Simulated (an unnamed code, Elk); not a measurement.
Core holes on Zr in elemental Zr

```
CELL_PARAMETERS angstrom
3.21918 0.00000 0.00000
-1.60959 2.78789 0.00000
0.00000 0.00000 5.21508
ATOMIC_POSITIONS crystal
Zr 0.33333 0.66667 0.25000
Zr 0.66667 0.33333 0.75000
```

The cell is held at a set volume and isn't relaxed, so it needn't be at zero pressure.

Computed with Elk 11.2.3 (with local patches); functional LDA, scalar-relativistic. Settings: a Γ-centred 9×9×5 k mesh, Fermi–Dirac smearing of 0.082 eV, R·Kmax = 7, lmax = 8, sphere radii Zr 2.86 bohr, no spin polarisation. Methods: all-electron APW+lo with Dirac cores.

Elk's basis wasn't converged run by run.

Part or all of an electron is taken from a core state of atom 1 (Zr) and put into the lowest empty bands, so the cell stays neutral. The hole repeats at 3.2 Å and is shared by both spins, which makes its energy higher than that of a spin-polarised hole, most of all for deep s shells.

PAW puts the pressure of this cell at -6.62 GPa.

| hole | ground-state level below the Fermi level (eV) | ΔE per electron (eV) | level below the new Fermi level (eV) | valence charge drawn into the sphere (e) |
| --- | --- | --- | --- | --- |
| 0.50 in 3d5/2 | 167.85 | 172.74 | ? | 0.530 |
| 1.00 in 3d5/2 | 167.85 | 177.56 | 187.17 | 1.087 |
| 1.00 in 3d3/2 | 170.35 | 180.16 | 189.88 | 1.087 |

Question: Give the missing entry: row "0.50 in 3d5/2", column "level below the new Fermi level (eV)".

Answer: 177.61.

Question: Which two entries should agree by Slater's transition-state argument, and do they?

Answer: The level at half a hole and the energy of the whole hole: 177.61 against 177.56 eV, a difference of 0.05 eV. The whole hole costs 9.7 eV more than the depth of the ground-state level.

Question: What spin–orbit splitting do the two whole holes give?

Answer: 2.60 eV, against 2.50 eV between the ground-state levels.

Question: What does the unnamed code give on PAW files with a hole dataset, in the same cell and mesh (cutoff 420 eV, files made under PBE, valence with spin)?

Answer: 3d 178.03 eV. For p, d and f shells these are weighted means of the spin–orbit lines, which lie above the line of higher j. The two programs treat the hole's spin and the core's relativity in different ways, so their absolute values needn't agree.

Question: Replace the atom by Nb (the equivalent core). How alike is the screening?

Answer: The sphere gains 1.075 e over the ground state, against 1.087 e of valence charge with the whole hole.

The f density of states in the atom's sphere (states/eV, from each run's Fermi level), which dipole absorption from the hole's shell reaches:

```csv
E (eV),ground state,whole hole,Z+1
-1.0,0.013,0.014,0.014
-0.5,0.015,0.014,0.013
0.0,0.015,0.018,0.019
0.5,0.024,0.020,0.020
1.0,0.022,0.017,0.016
1.5,0.020,0.011,0.011
2.0,0.012,0.014,0.014
2.5,0.014,0.014,0.014
3.0,0.015,0.014,0.014
3.5,0.017,0.017,0.017
4.0,0.018,0.014,0.014
4.5,0.019,0.008,0.008
5.0,0.015,0.006,0.006
5.5,0.008,0.005,0.006
6.0,0.006,0.006,0.007
6.5,0.008,0.009,0.010
7.0,0.014,0.009,0.007
7.5,0.010,0.005,0.004
8.0,0.006,0.006,0.010
8.5,0.010,0.023,0.027
9.0,0.030,0.031,0.027
9.5,0.038,0.032,0.031
```

Wall-clock with 2 atoms in the input: unnamed code, 20 s, on one thread of Arm Neoverse N1. Time covers all that its run computed. The hosts were shared with other jobs. The unnamed code was a development build.
